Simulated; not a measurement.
MgO, CsCl type: a field-response calculation (clamped ions) (r2SCAN). The cell was relaxed beforehand with r2SCAN.

Input (YAML):
```yaml
crystal:
  lattice:
    - [2.6233490555, 0.0, 0.0]
    - [0.0, 2.6233490555, 0.0]
    - [0.0, 0.0, 2.6233490555]
  atoms:
    - { symbol: Mg, position: [0.0, 0.0, 0.0] }
    - { symbol: O, position: [0.5, 0.5, 0.5] }
kpoints:
  mp_grid: { grid: [8, 8, 8] }
hamiltonian:
  xc: r2scan
scf:
  occupations: { method: fixed }
dielectric: {}
```

Run as `dft run input.yaml --threads 4 --pin off --max-ram 7372MiB --backend cpu --events-out ev --progress --plain --runs-dir out`. Wall time 12 s on 4 threads of Arm Neoverse N1, on a shared host; peak host memory 0.5 GiB.

Q: What will the output look like, and what does it show?

A: What the program printed (shortened):
```
Functional definition: r2SCAN
Crystal: 2 atoms, lattice volume = 18.054 Å³
Basis set: ecut = 500 eV, 461 PW (Γ)
Bands: 12, of which v1, the nominal top of the filled ones, is band 8 counted from 1 (7 counted from 0)
Symmetry: 48 space group operations
k-points: 75 of 512 (irreducible under 8 space group operations, time reversal used)
Free energy (F): -2496.713871 eV
Fermi energy:    9.930503 eV
--- Per-component energies (eV) ---
  E_band       = -306.000611
  E_kinetic    = 256.165347
  E_local      = -1540.684199
  E_nonlocal   = 142.595600
  E_hartree    = 527.659436
  E_xc         = -103.053300
  E_vxc        = -148.828076
  E_paw        = -456.195370
  E_vpaw       = -80.231520
  E_vtau       = 9.662583
  E_ewald      = -1323.144133
  E_core_change = -0.058149
--- Band table (eV; the first three rows and the last of 75) ---
  k-point 0: bands = […, -32.6777, -32.6777, -9.6512, 8.8763, 8.8763, 8.8763, 13.4218, 21.3931, 21.3931, 31.8687]
  k-point 1: bands = […, -32.6759, -32.6759, -9.4937, 7.6908, 8.9411, 8.9411, 14.2704, 21.7293, 21.7372, 31.5439]
  k-point 2: bands = […, -32.6716, -32.6716, -9.0834, 5.6284, 9.1023, 9.1023, 15.7094, 21.9579, 22.7270, 30.6426]
  k-point 74: bands = […, -32.7696, -32.7696, -6.6846, 6.1465, 6.1465, 6.1465, 18.4007, 18.4007, 18.4007, 27.9129]
--- Dielectric response (ions clamped): 3 representative field directions + reference, inside a basis on a mesh of 1000 k-points ---
  ε∞ (high-frequency dielectric tensor):
        3.397043     0.000000     0.000000
        0.000000     3.397043     0.000000
        0.000000     0.000000     3.397043
  Born effective charges Z* (e; rows j = field, columns β = displacement):
    site 0:
         2.13810    0.00000    0.00000
         0.00000    2.13810    0.00000
         0.00000    0.00000    2.13810
    site 1:
        -2.13810    0.00000    0.00000
         0.00000   -2.13810    0.00000
         0.00000    0.00000   -2.13810
  ε∞ is read to err by 9.8e-3, Z* by 1.2e-2 e
```
The trailing digits, and the zero of the energies, depend on the potentials and thresholds.

The rows of the band table are 0: (0, 0, 0) = Γ, 1: (0, 0, 1/8), 2: (0, 0, 1/4), 74: (-1/2, -1/2, -1/2) = R.

ε∞: 3.40 in all directions. Born charges, averaged over directions: Mg +2.14, O -2.14 e.

The structure was generated, not taken from experiment, and needn't be the ground state; spin polarisation is off.
